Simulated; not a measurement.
# Te2W: the cost of one run

Program: an electronic-structure code. Level of theory: DFT PBE, scalar-relativistic, plane waves, PAW. These are calculated values, not measurements.

**1. The system as given**

The structure is hexagonal, space group P6_3/mmc (No. 194). Conventional cell: a = 3.562 Å, b = 3.562 Å, c = 14.847 Å, α = 90.00°, β = 90.00°, γ = 120.00°. Around Te (site symmetry 3m) lie 3 W at 2.73 Å. Around W (site symmetry -6m2) lie 6 Te at 2.73 Å.

As a file:

```xyz
6
Lattice="3.5615 0.0000 0.0000 -1.7808 3.0844 0.0000 0.0000 0.0000 14.8472" Properties=species:S:1:pos:R:3 pbc="T T T"
Te    0.0000    2.0563   12.9292
Te    1.7808    1.0281    1.9180
Te    1.7808    1.0281    5.5056
Te    0.0000    2.0563    9.3417
W     0.0000    2.0563    3.7118
W     1.7808    1.0281   11.1354
```

This is candidate A: structure listed in a database for this formula (P6_3/mmc, No. 194).

(A quick probe on a coarse mesh, which set the mesh and smearing, is not shown.)

**3. Relaxing cell and atoms (candidate A)**

File input.yaml:

```yaml
crystal:
  lattice:
    - [3.5615466478, 0.0, 0.0]
    - [-1.7807733239, 3.0843898738, 0.0]
    - [0.0, 0.0, 14.8472257]
  atoms:
    - { symbol: Te, position: [0.33333333, 0.66666667, 0.8708151] }
    - { symbol: Te, position: [0.66666667, 0.33333333, 0.1291849] }
    - { symbol: Te, position: [0.66666667, 0.33333333, 0.3708151] }
    - { symbol: Te, position: [0.33333333, 0.66666667, 0.6291849] }
    - { symbol: W, position: [0.33333333, 0.66666667, 0.25] }
    - { symbol: W, position: [0.66666667, 0.33333333, 0.75] }
basis:
  ecutwfc: 420
kpoints:
  mp_grid: { grid: [12, 12, 2] }
hamiltonian:
  xc: pbe
scf:
  occupations: { method: gaussian, width: 0.02 }
output:
  forces: true
  stress: true
  eigenvalues: true
relax:
  adjacent_minimum: "off"
  f_tol: 0.01
  max_steps: 80
  cell: { stress_tol: 0.05 }
```

Launch:

```bash
$ dft run input.yaml --threads 1 --pin off --max-ram 2560MiB --backend cpu --events-out ev --progress --plain --runs-dir out
```

Q: Estimate wall time and peak memory on 1 thread of Arm Neoverse V2, shared host.

About 2.1 min, with a peak of 0.57 GiB.
